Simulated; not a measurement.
# Is this Ti₃SnO₈ structure stable?

The structure comes from a generated guess, relaxed at this level; another structure or a mixture of phases may lie lower.

Computed with an electronic-structure code, DFT PBE, scalar-relativistic, plane waves, PAW. Settings of the last relaxation (12-atom cell): 420 eV, 6×6×6 k points, Gaussian smearing of 0.02 eV, no spin polarisation.

```
Ti Sn O
1.0
     3.31667   -3.31682    0.00000
     3.31667    3.31682    0.00000
     0.00000    0.00000    6.07399
Ti Sn O
3 1 8
Direct
  0.00000 0.00000 0.50000
  0.50000 0.50000 0.25562
  0.50000 0.50000 0.74438
  0.00000 0.00000 0.00000
  0.68682 0.68682 0.00000
  0.69365 0.69365 0.50000
  0.80024 0.19976 0.26323
  0.80024 0.19976 0.73677
  0.31318 0.31318 0.00000
  0.30635 0.30635 0.50000
  0.19976 0.80024 0.26323
  0.19976 0.80024 0.73677
```

Energies over the elements count from the elements' standard structures at the same level (O₂ as a molecule), with no fitted energy shifts. The references include grey tin.

Task: These tests were run: energy against the elements; phonons on a 2×2×1 q mesh. What do they show?

Result:

```
                       test                             result
energy against the elements                     −2.640 eV/atom
  phonons on a 2×2×1 q mesh  imaginary modes down to 113i cm⁻¹
```

It fails one test: phonons on a 2×2×1 q mesh. So it isn't even a local minimum.

The run for the phonons used a 6×6×6 k mesh.

Wall times, where recorded: PBE single point (12 atoms), 18 s; PBE cell relaxation (2 runs, 12 atoms), 30 to 87 s each; PBE phonon run, 31 min. They ran on 4 threads of Arm Neoverse V1. Launch command: `dft run input.yaml --threads 4 --pin off --max-ram 8192MiB --backend cpu --events-out ev --progress --plain --runs-dir out`. This isn't a like-for-like benchmark. The hosts were shared with other jobs. The program was a development build.
